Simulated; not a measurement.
Computed with DFT PBE, scalar-relativistic, plane waves, PAW. Settings: cutoff 420 eV, Γ-centred meshes spaced at most about 0.3 Å⁻¹, and about 0.25 Å⁻¹ or finer for metals (2π included), Gaussian smearing. No spin polarisation.

Temperature and zero-point effects are left out.

Two forms of Sc3C were relaxed alike.

1.

```
CELL_PARAMETERS angstrom
8.43197 0.00000 0.00000
-4.21598 7.30230 0.00000
0.00000 0.00000 3.03579
ATOMIC_POSITIONS crystal
Sc 0.78243 0.56486 0.25000
Sc 0.21757 0.78243 0.75000
Sc 0.43514 0.21757 0.25000
Sc 0.21757 0.43514 0.75000
Sc 0.78243 0.21757 0.25000
Sc 0.56486 0.78243 0.75000
C 0.33333 0.66667 0.25000
C 0.66667 0.33333 0.75000
```

2.

```
CELL_PARAMETERS angstrom
3.30858 0.00000 0.00000
-1.65429 2.86532 0.00000
0.00000 0.00000 8.19544
ATOMIC_POSITIONS crystal
Sc 0.66667 0.33333 0.00000
Sc 0.00000 0.00000 0.66049
Sc 0.00000 0.00000 0.33951
C 0.66667 0.33333 0.50000
```

Task: Which would you expect to be lower, and how large is the difference?

Result: Cell 2 is lower, by 292 meV/atom. Cell 1 has space group P6_3/mmc (No. 194), 23.4 Å³/atom and no gap on its mesh; cell 2 has space group P-6m2 (No. 187), 19.4 Å³/atom and no gap. The denser one is the lower, and pressure would at first widen the difference. In cell 1, Sc is surrounded by 2 C at 2.27 Å, 4 Sc at 2.93–3.04 Å and 4 Sc at 3.52 Å; C is surrounded by 6 Sc at 2.27 Å. In cell 2, around Sc on a site of symmetry -6m2 lie 12 Sc at 3.31–3.38 Å; Sc on a site of symmetry 3m is surrounded by 3 C at 2.32 Å, 1 Sc at 2.63 Å and 9 Sc at 3.31–3.38 Å; around C lie 6 Sc at 2.32 Å. Both come from invented guesses.

Cells relaxed within their symmetry can be saddle points.
